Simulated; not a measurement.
Theory: DFT PBE, scalar-relativistic, plane waves, PAW. Settings: cutoff 420 eV, Γ-centred meshes spaced at most about 0.3 Å⁻¹, and about 0.25 Å⁻¹ or finer for metals (2π included), Gaussian smearing. No spin polarisation.

Each guess is relaxed in cell and atoms at zero pressure, on a coarse mesh first where it starts far from rest and then on a converged one. The steps can't lower the symmetry of the start, but it can rise. Energies are static (0 K, no zero-point motion).

Two unrelaxed guesses for Ca₂ZrN₃:

A.

```cif
data_structure
_symmetry_space_group_name_H-M 'P6/mmm'
_symmetry_Int_Tables_number 191
_cell_length_a 5.6806
_cell_length_b 5.6806
_cell_length_c 3.2915
_cell_angle_alpha 90.000
_cell_angle_beta 90.000
_cell_angle_gamma 120.000
_cell_volume 91.98
loop_
_atom_site_label
_atom_site_type_symbol
_atom_site_symmetry_multiplicity
_atom_site_Wyckoff_symbol
_atom_site_fract_x
_atom_site_fract_y
_atom_site_fract_z
_atom_site_occupancy
Ca1 Ca 2 d 0.66667 0.33333 0.50000 1
Zr1 Zr 1 b 0.00000 0.00000 0.50000 1
N1 N 3 f 0.00000 0.50000 0.00000 1
```

B.

```cif
data_structure
_symmetry_space_group_name_H-M 'P-6m2'
_symmetry_Int_Tables_number 187
_cell_length_a 3.8150
_cell_length_b 3.8150
_cell_length_c 7.5043
_cell_angle_alpha 90.000
_cell_angle_beta 90.000
_cell_angle_gamma 120.000
_cell_volume 94.59
loop_
_atom_site_label
_atom_site_type_symbol
_atom_site_symmetry_multiplicity
_atom_site_Wyckoff_symbol
_atom_site_fract_x
_atom_site_fract_y
_atom_site_fract_z
_atom_site_occupancy
Ca1 Ca 2 h 0.33333 0.66667 0.24282 1
Zr1 Zr 1 e 0.66667 0.33333 0.00000 1
N1 N 1 f 0.66667 0.33333 0.50000 1
N2 N 1 a 0.00000 0.00000 0.00000 1
N3 N 1 b 0.00000 0.00000 0.50000 1
```

Task: Which guess leads to the lower structure, and by how much?

Result: B ends lower, by 0.79 eV/atom. A: P6/mmm at 15.3 Å³/atom → P6/mmm at 16.0 Å³/atom; B: P-6m2 at 15.8 Å³/atom → P-6m2 at 17.3 Å³/atom. Counting N atoms around Ca and Zr (those within 1.25 times the shortest such distance or 1.15 times the sum of covalent radii; the shortest distance is added where it is long for a bond), the end of A has Ca 6, Zr 12 from 3.3 Å and the end of B has Ca 6, Zr 3. End of A. Conventional cell: a = 5.844 Å, c = 3.245 Å. Around Ca lie 6 N at 2.34 Å, 5 Ca at 3.25–3.37 Å and 3 Zr at 3.37 Å; around Zr lie 2 Zr at 3.25 Å, 12 N at 3.34 Å and 6 Ca at 3.37 Å; N is surrounded by 4 Ca at 2.34 Å, 4 N at 2.92 Å, 2 N at 3.25 Å and 4 Zr at 3.34 Å. End of B. Conventional cell: a = 3.595 Å, c = 9.294 Å. Around Ca lie 6 N at 2.55 Å, 1 Ca at 2.95 Å, 6 Ca at 3.60 Å, 3 Zr at 3.79 Å and 3 N at 3.79 Å; around Zr lie 3 N at 2.08 Å, 6 Zr at 3.60 Å and 6 Ca at 3.79 Å; around N on its first site lie 3 N at 2.08 Å and 6 Ca at 2.55 Å; 2 more sites not described.

Cells without such a test can be saddle points. Shaken at random and relaxed again, the end of B falls into a cell with space group Cm (No. 8), 0.64 eV/atom lower, so it is a saddle point or a shallow minimum. Neither end is the lowest form computed: that has Ca and Zr ordered on rock salt sites, space group P-3m1 (No. 164) and lies 1.03 eV/atom below the better end. A magnetic state wasn't ruled out in cells without spin, among them P-6m2, P6/mmm. Some structure types and database cells were kept out of the candidates from the start, so a known form may be missing.
